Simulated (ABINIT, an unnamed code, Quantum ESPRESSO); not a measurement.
**One calculation of TePd, 4 ways**

```
Pd Te
1.0
     0.00000    3.31060    3.31060
     3.31060    0.00000    3.31060
     3.31060    3.31060    0.00000
Pd Te
1 1
Direct
  0.00000 0.00000 0.00000
  0.25000 0.25000 0.25000
```

Measurements of this composition are mostly on another form, of space group No. 194.

Alike in all runs: task single point; functional PBE; k mesh 7 × 7 × 7; occupations fermi-dirac, width 0.05 eV; no spin polarisation; no spin-orbit coupling. Pressure is positive in compression and, in plane waves, holds the error of the finite cutoff, which the unnamed code's Pulay term estimates and takes out.

| program and potentials | plane-wave cutoff (eV) | notes | pressure (GPa) |
| --- | --- | --- | --- |
| unnamed code, unnamed-code PAW (earlier soft set) | 420 | 17 valence electrons an atom on average; Pulay term of +0.02 GPa included | -9.01 |
| unnamed code, all-electron LAPW, scalar-relativistic | - | - | -9.02 |
| Quantum ESPRESSO, SSSP 1.3 efficiency PBE | 816 | 12 valence electrons an atom on average | -8.79 |
| ABINIT, JTH PAW PBE v2.0 | 599 | 12 valence electrons an atom on average | -8.72 |

The pressure spans -9.02 (unnamed code, all-electron LAPW, scalar-relativistic) to -8.72 GPa (ABINIT, JTH PAW PBE v2.0), with all-electron results at -9.02.

The functional is the same throughout but for its coding, so the spread measures potentials, basis and numerics; runs on potential files found faulty are left out.

Wall times with 2 atoms in the input: PBE single point in the unnamed code (2 runs), 3.5 to 29 s each. They ran on one thread of various Arm Neoverse and Intel Xeon processors. The times give a sense of scale. The hosts were shared with other jobs. The unnamed code was a development build. Quantum ESPRESSO was version 7.5.
